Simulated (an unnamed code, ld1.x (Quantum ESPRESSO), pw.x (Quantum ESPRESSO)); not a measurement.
**What a changed setting does to a pw.x run (bcc Sb)**

Potential: norm-conserving RRKJ (Kleinman–Bylander form), ld1.x (Quantum ESPRESSO) 7.5, PBE; core [Kr] 4d10, reference 5s2 5p3; waves: 5p (bound): rc 2.50 bohr; 5d channel at -0.1 Ry: rc 2.55 bohr; 5s (bound): rc 1.55 bohr; local part: the s channel; core correction: none; rho0 0.001.

The reference run (k-mesh 12³, cutoffs 110/440 Ry, Fermi–Dirac 0.01 Ry, mixing_beta 0.4, conv_thr 1e-9, no spin) gives 0.21 GPa at 27.282 Å³/atom, where all-electron LAPW gives -0.06 GPa. This run, with its own iteration cap, changes smearing to fermi, a wrong or extreme entry chosen on purpose.

```
&control
  calculation='scf', prefix='x', pseudo_dir='./', outdir='./tmp', tstress=.true., disk_io='none'
/
&system
  ibrav=0, nat=1, ntyp=1, ecutwfc=110, ecutrho=440, nbnd=9,
  occupations='smearing', smearing='fermi', degauss=0.01
/
&electrons
  conv_thr=1e-09, mixing_beta=0.4, electron_maxstep=70
/
ATOMIC_SPECIES
Sb 1.0 Sb.UPF
CELL_PARAMETERS angstrom
  -1.89643839 1.89643839 1.89643839
  1.89643839 -1.89643839 1.89643839
  1.89643839 1.89643839 -1.89643839
ATOMIC_POSITIONS crystal
Sb 0.0000 0.0000 0.0000
K_POINTS automatic
12 12 12 0 0 0
```

```bash
pw.x < Sb.scf.in > Sb.scf.out
```

**Question.** How does the run end?

**Answer.** It stops with "set_occupations: smearing fermi unknown".

```
Error in routine  set_occupations (1):
      smearing fermi unknown
```

Time and hardware: one of the runs behind this took 1.4 s on one thread of Arm Neoverse V1. The host was shared with other jobs.
